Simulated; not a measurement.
Structure optimisation: nickel, omega (AlB2-type)

Theory: DFT, revPBE, plane waves (420 eV) with PAW, scalar-relativistic. (PAW data from PBE, frozen cores regenerated.)

k-point mesh 9×9×13, Fermi-Dirac smearing 0.05 eV, starting moments 0.80 ×3 μB. Cell and atoms relax.

Starting structure:

```yaml
crystal:
  lattice:
    - [3.9540713024, 0.0, 0.0]
    - [-1.9770356512, 3.4243261962, 0.0]
    - [0.0, 0.0, 2.4238457083]
  atoms:
    - { symbol: Ni, position: [0.0, 0.0, 0.0], spin: 0.8 }
    - { symbol: Ni, position: [0.3333333333, 0.6666666667, 0.5], spin: 0.8 }
    - { symbol: Ni, position: [0.6666666667, 0.3333333333, 0.5], spin: 0.8 }
hamiltonian:
  xc: revpbe
  pseudopotentials:
    kind: paw
    paw:
      Ni: "pseudopotentials/Ni.paw"
basis:
  ecutwfc: 420
  fft_grid_basis: typed
kpoints:
  mp_grid: { grid: [9, 9, 13], shift: [0, 0, 0] }
magnetization:
  spin_polarized: true
scf:
  occupations: { method: fermi_dirac, width: 0.05 }
relax:
  max_steps: 60
  f_tol: 0.01
  cell: {}
```

What cell does the relaxation end in?

P6/mmm (spin ignored) with a = 4.019 Å, c = 2.436 Å (c/a = 0.606); 11.36 Å³ per atom against 10.94 at the start (3.8 %).

How much energy does the relaxation gain?

10.1 meV per atom.

Path of the relaxation (the plane waves are chosen anew near the end, which can shift the energy a little):

```json
{"step": "0", "E − E(final) (meV/atom)": "10.12", "V (Å³/atom)": "10.940", "P (GPa)": "7.29", "max force (eV/Å)": "0.000"}
{"step": "1", "E − E(final) (meV/atom)": "2.71", "V (Å³/atom)": "11.145", "P (GPa)": "3.53", "max force (eV/Å)": "0.000"}
{"step": "2", "E − E(final) (meV/atom)": "0.18", "V (Å³/atom)": "11.344", "P (GPa)": "0.23", "max force (eV/Å)": "0.000"}
{"step": "3", "E − E(final) (meV/atom)": "0.17", "V (Å³/atom)": "11.359", "P (GPa)": "0.00", "max force (eV/Å)": "0.000"}
{"step": "4", "E − E(final) (meV/atom)": "0.00", "V (Å³/atom)": "11.359", "P (GPa)": "-0.03", "max force (eV/Å)": "0.000"}
```

Which magnetic state does it end in?

ferromagnetic, net 0.66 μB per atom; moments 0.72 ×2, 0.67 μB.

Cost: the revPBE relaxation behind this (3 atoms in its input) took 33 s on 2 threads of Arm Neoverse V2. The host was shared with other jobs. The program was a development build.
